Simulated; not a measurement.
Theory: DFT PBE, scalar-relativistic, plane waves, PAW, and for the lanthanide a 4f-in-core norm-conserving potential. Cutoff 770 eV, Γ-centred meshes of about 0.25 Å⁻¹ or finer for metals and 0.3 Å⁻¹ for insulators (2π included), Gaussian smearing. No spin polarisation.

Temperature and zero-point effects are left out.

Compare these two cells of Cs₄ErTe, each relaxed at this level.

A.

```yaml
crystal:
  lattice:
    - [-5.74202, 5.74202, 3.04586]
    - [5.74202, -5.74202, 3.04586]
    - [5.74202, 5.74202, -3.04586]
  atoms:
    - { symbol: Cs, position: [0.91008, 0.41008, 0.82016] }
    - { symbol: Cs, position: [0.58992, 0.08992, 0.17984] }
    - { symbol: Cs, position: [0.08992, 0.91008, 0.50000] }
    - { symbol: Cs, position: [0.41008, 0.58992, 0.50000] }
    - { symbol: Er, position: [0.50000, 0.50000, 0.00000] }
    - { symbol: Te, position: [0.00000, 0.00000, 0.00000] }
```

B.

```yaml
crystal:
  lattice:
    - [3.04084, 1.75563, 13.01521]
    - [-3.04084, 1.75563, 13.01521]
    - [0.00000, -3.51126, 13.01521]
  atoms:
    - { symbol: Cs, position: [0.39561, 0.39561, 0.39561] }
    - { symbol: Cs, position: [0.86938, 0.86938, 0.86938] }
    - { symbol: Cs, position: [0.13062, 0.13062, 0.13062] }
    - { symbol: Cs, position: [0.60439, 0.60439, 0.60439] }
    - { symbol: Er, position: [0.00000, 0.00000, 0.00000] }
    - { symbol: Te, position: [0.50000, 0.50000, 0.50000] }
```

Question: Which is lower in energy, and by how much?

Answer: A is lower, by 124 meV/atom. A has space group I422 (No. 97), 66.9 Å³/atom and no gap on its mesh; B has space group R-3m (No. 166), 69.5 Å³/atom and no gap. Counting Cs or Er atoms around Te (for each partner element, those within 1.25 times its shortest distance or 1.15 times the sum of covalent radii, where it is the nearest in units of that sum or under 1.3; a plus sign parts groups by distance over the sum of covalent radii), A has Te 2+8 and B has Te 8. The denser one is the lower, and pressure would at first widen the difference. In A, Cs is surrounded by 2 Cs at 4.22 Å, 2 Er at 4.58 Å, 2 Te at 4.58 Å, 4 Cs at 4.77 Å and 1 Cs at 5.20 Å; around Er lie 2 Te at 3.05 Å and 8 Cs at 4.58 Å; Te is surrounded by 2 Er at 3.05 Å and 8 Cs at 4.58 Å. In B, Cs on its first site is surrounded by 1 Te at 4.08 Å, 3 Er at 4.27 Å and 3 Cs at 4.41 Å; around Er lie 6 Cs at 4.27 Å; around Te lie 6 Cs at 3.78 Å and 2 Cs at 4.08 Å; 1 more site not described. Both come from trial cells of a structure search.

Spin–orbit coupling, which can matter for Te, is left out. Cells relaxed within their symmetry can be saddle points.

The lanthanide is trivalent by construction, without f bands, f moments or other valences.

Of two of the runs behind this (PBE cell relaxation; inputs of 6 atoms), the shorter took 10 min of wall time and the longer 12 min, on one thread of Arm Neoverse V2. Launch command: `dft run input.yaml --threads 1 --pin off --max-ram 2816MiB --backend cpu --events-out ev --progress --plain --runs-dir out`. The hosts were shared with other jobs. The program was a development build.
